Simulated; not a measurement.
**BP: the cell at several levels of theory**

Aim: relax BP, 4H polytype with PBE and r2SCAN and see how far the functionals disagree on the cell. This is a trial cell built on a prototype, not taken from a measured structure, and it needn't be the compound's ground state.

Program: an electronic-structure code. PAW datasets, plane waves, zero pressure. Values at 0 K without nuclear motion; spin polarisation is off, and the phase may be a hypothetical one.

### 1 The cell

This is the cell as the run starts from it, not yet at rest; its lengths are not the crystal's.

The symmetry is P6_3mc (No. 186, hexagonal); a = 3.097 Å, c = 10.115 Å in the conventional setting, 10.50 Å³ an atom. B has 4 P at 1.90 Å; P has 4 B at 1.90 Å.

The structure in full:

```cif
data_structure
_symmetry_space_group_name_H-M 'P6_3mc'
_symmetry_Int_Tables_number 186
_cell_length_a 3.0970
_cell_length_b 3.0970
_cell_length_c 10.1147
_cell_angle_alpha 90.000
_cell_angle_beta 90.000
_cell_angle_gamma 120.000
_cell_volume 84.02
loop_
_atom_site_label
_atom_site_type_symbol
_atom_site_symmetry_multiplicity
_atom_site_Wyckoff_symbol
_atom_site_fract_x
_atom_site_fract_y
_atom_site_fract_z
_atom_site_occupancy
B1 B 2 a 0.00000 0.00000 0.00000 1
B2 B 2 b 0.33333 0.66667 0.25000 1
P1 P 2 a 0.00000 0.00000 0.18750 1
P2 P 2 b 0.33333 0.66667 0.43750 1
```

### 2 Relaxing with PBE

Input file input.yaml:

```yaml
crystal:
  lattice:
    - [3.0969715315, 0.0, 0.0]
    - [-1.5484857657, 2.682056021, 0.0]
    - [0.0, 0.0, 10.1147090217]
  atoms:
    - { symbol: B, position: [0.0, 0.0, 0.0] }
    - { symbol: B, position: [0.3333333333, 0.6666666667, 0.25] }
    - { symbol: B, position: [0.0, 0.0, 0.5] }
    - { symbol: B, position: [0.6666666667, 0.3333333333, 0.75] }
    - { symbol: P, position: [0.0, 0.0, 0.1875] }
    - { symbol: P, position: [0.3333333333, 0.6666666667, 0.4375] }
    - { symbol: P, position: [0.0, 0.0, 0.6875] }
    - { symbol: P, position: [0.6666666667, 0.3333333333, 0.9375] }
kpoints:
  mp_grid: { grid: [12, 12, 2] }
hamiltonian:
  xc: pbe
scf:
  occupations: { method: fermi_dirac, width: 0.02 }
relax:
  f_tol: 0.005
  cell: {}
```

Run with:

```console
$ dft run input.yaml --threads 2 --pin off --max-ram 20275MiB --backend cpu --events-out ev --progress --plain --runs-dir out
```

After this run come: Relaxation with r2SCAN.

What does the calculation give? Wanted: for each run, a; c; volume; space group; SCF geometries.

**Answer**, as computed:

| level | a (Å) | c (Å) | volume (Å³/atom) | space group | SCF geometries |
| --- | --- | --- | --- | --- | --- |
| PBE | 3.207 | 10.554 | 11.751 | P6_3mc | 9 |
| r2SCAN | 3.199 | 10.530 | 11.662 | P6_3mc | 6 |

In words: From the start to the first minimum the volume moved by +11.9 %. r2SCAN gives the smallest cell and PBE the largest; they differ by 0.8 % in volume, a mean of 0.3 % in length.

Wall times with 8 atoms in the input: PBE relaxation, 18 s; r2SCAN relaxation, 31 s. They ran on 2 threads of AMD EPYC 7R13 (Zen 3). This isn't a like-for-like benchmark. The hosts were shared with other jobs. The program was a development build.
